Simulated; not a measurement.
Notes on Ca7MnS8

```yaml
crystal:
  lattice:
    - [0.00000, 5.70898, 5.70898]
    - [5.70898, 0.00000, 5.70898]
    - [5.70898, 5.70898, 0.00000]
  atoms:
    - { symbol: Mn, position: [0.00000, 0.00000, 0.00000] }
    - { symbol: Ca, position: [0.00000, 0.00000, 0.50000] }
    - { symbol: Ca, position: [0.00000, 0.50000, 0.00000] }
    - { symbol: Ca, position: [0.00000, 0.50000, 0.50000] }
    - { symbol: Ca, position: [0.50000, 0.00000, 0.00000] }
    - { symbol: Ca, position: [0.50000, 0.00000, 0.50000] }
    - { symbol: Ca, position: [0.50000, 0.50000, 0.00000] }
    - { symbol: Ca, position: [0.50000, 0.50000, 0.50000] }
    - { symbol: S, position: [0.25000, 0.25000, 0.25000] }
    - { symbol: S, position: [0.25684, 0.25684, 0.74316] }
    - { symbol: S, position: [0.25684, 0.74316, 0.25684] }
    - { symbol: S, position: [0.25684, 0.74316, 0.74316] }
    - { symbol: S, position: [0.74316, 0.25684, 0.25684] }
    - { symbol: S, position: [0.74316, 0.25684, 0.74316] }
    - { symbol: S, position: [0.74316, 0.74316, 0.25684] }
    - { symbol: S, position: [0.75000, 0.75000, 0.75000] }
```

Level: PBE, with U_eff = 2.75 eV on Mn d (all-electron-ortho-atomic projectors), collinear spin; 420 eV; 4×4×4 Γ-centred mesh; fermi-dirac occupations (width 0.1 eV); the program, fixed geometry.

Magnetic state (reached from a saved solution, and it need not be the lowest): Mn1 up.

Task: Which atom feels the largest force, and which way?

Result: The largest is on S10 (and as large on other atoms): 0.94 eV/Å, components (0.00, 0.00, -0.94). It makes 180° with the line to a nearest neighbour, Ca8 at 2.78 Å, pointing away from it.

Task: What does the stress say?

Result: The pressure is -1.1 GPa (compression positive), so with the atoms held at these fractions the cell would first shrink; the forces are large, so a full relaxation may end otherwise.

Task: What do density and ELF say about some of the short contacts?

Result: Ca–S at 2.78 Å: least valence density 0.20 e/Å³ and ELF 0.10 there, a closed-shell (ionic or weak) contact. Mn–S at 2.93 Å: least valence density 0.17 e/Å³ and ELF 0.20 there. These are pseudo-fields; inside the PAW spheres they differ from the all-electron ones.

Task: What is the band gap?

Result: The gap is 2.32 eV, direct at the points sampled.

Origin: a cell with a point defect, so it need not be a known compound.

Cost: the run behind this (16 atoms in its input) took 60 s (wall time) on 2 threads (processor not recorded). The program was a development build.
